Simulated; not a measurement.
All numbers below come from DFT PBE, scalar-relativistic, plane waves, PAW. Settings: cutoff 420 eV, Γ-centred meshes spaced at most about 0.3 Å⁻¹ (2π included), Gaussian smearing. No spin polarisation.

These are static total energies at zero pressure.

Two forms of CdSe were relaxed alike.

A.

```yaml
crystal:
  lattice:
    - [4.38338, 0.00000, 0.00000]
    - [-2.19169, 3.79612, 0.00000]
    - [0.00000, 0.00000, 7.15355]
  atoms:
    - { symbol: Cd, position: [0.33333, 0.66667, 0.00458] }
    - { symbol: Cd, position: [0.66667, 0.33333, 0.50458] }
    - { symbol: Se, position: [0.33333, 0.66667, 0.38042] }
    - { symbol: Se, position: [0.66667, 0.33333, 0.88042] }
```

B.

```yaml
crystal:
  lattice:
    - [0.00000, 3.09742, 3.09742]
    - [3.09742, 0.00000, 3.09742]
    - [3.09742, 3.09742, 0.00000]
  atoms:
    - { symbol: Cd, position: [0.00000, 0.00000, 0.00000] }
    - { symbol: Se, position: [0.75000, 0.75000, 0.75000] }
```

Task: Which is lower in energy, and by how much?

Result: They are level within the accuracy (1 meV/atom apart, with B the lower in these runs). A has the wurtzite type, space group P6_3mc (No. 186), 29.8 Å³/atom and a gap of 0.54 eV on its mesh; B has the zinc blende type, space group F-43m (No. 216), 29.7 Å³/atom and a gap of 0.49 eV. Counting Se atoms around Cd (those within 1.25 times the shortest such distance or 1.15 times the sum of covalent radii), A and B both have Cd 4. Origin: A, reached from a cell as deposited in COD, among other starts; B, reached from a Materials Project cell, among other starts. Shaken at random and relaxed again, B came back. Checks on B: no imaginary mode at Γ (other wave vectors untested).

Kohn–Sham gaps at this level usually fall short of measured ones.
